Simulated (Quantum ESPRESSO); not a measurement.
Runs of Quantum ESPRESSO 7.5 on TiS. It takes space group P4_2/mmc (No. 131, tetragonal). Conventional cell: a = 4.354 Å, b = 4.354 Å, c = 5.421 Å, α = 90.00°, β = 90.00°, γ = 90.00°. Ti (site symmetry mmm) has 4 S at 2.56 Å as nearest neighbours. S (site symmetry -4m2) has 4 Ti at 2.56 Å and 2 S at 2.71 Å as nearest neighbours. The cell comes from a database or a generator and needn't be the stable form of this composition.

```tsv
level	form of the LDA correlation	gap on the mesh (eV)	pressure (GPa)	moment (μB)
PBE+U	-	none	2.9	0.00
LDA+U	PW92	none	-1.0	0.00
revPBE+U	-	none	4.2	0.00
PW91+U	-	none	2.9	0.00
RPBE+U	-	none	4.6	(a)
```

Alike in all rows: task single point; potentials or basis PseudoDojo 0.4.1 SR LDA standard; spin collinear, antiferromagnetic start; Ti d U = 7 eV; cell as given; k mesh 5 × 5 × 4; cutoff (eV) 1143; smearing gaussian 0.05 eV.

Q: Estimate the missing entries.

A: (a) 0.01.

Caveats: the potentials were made for another functional, which shifts forces and pressure (some runs).

A gap of «none» marks a metal or a gap under the smearing width.

Wall time of the runs with 4 atoms in the input: PBE+U single point, 2.6 min; PW91+U single point, 2.7 min; RPBE+U single point, 2.7 min; LDA+U single point, 2.8 min; revPBE+U single point, 3 min. They ran on 2 MPI ranks of Arm Neoverse V2. Each time covers all that its run computed. The hosts were shared, so the times are rough.
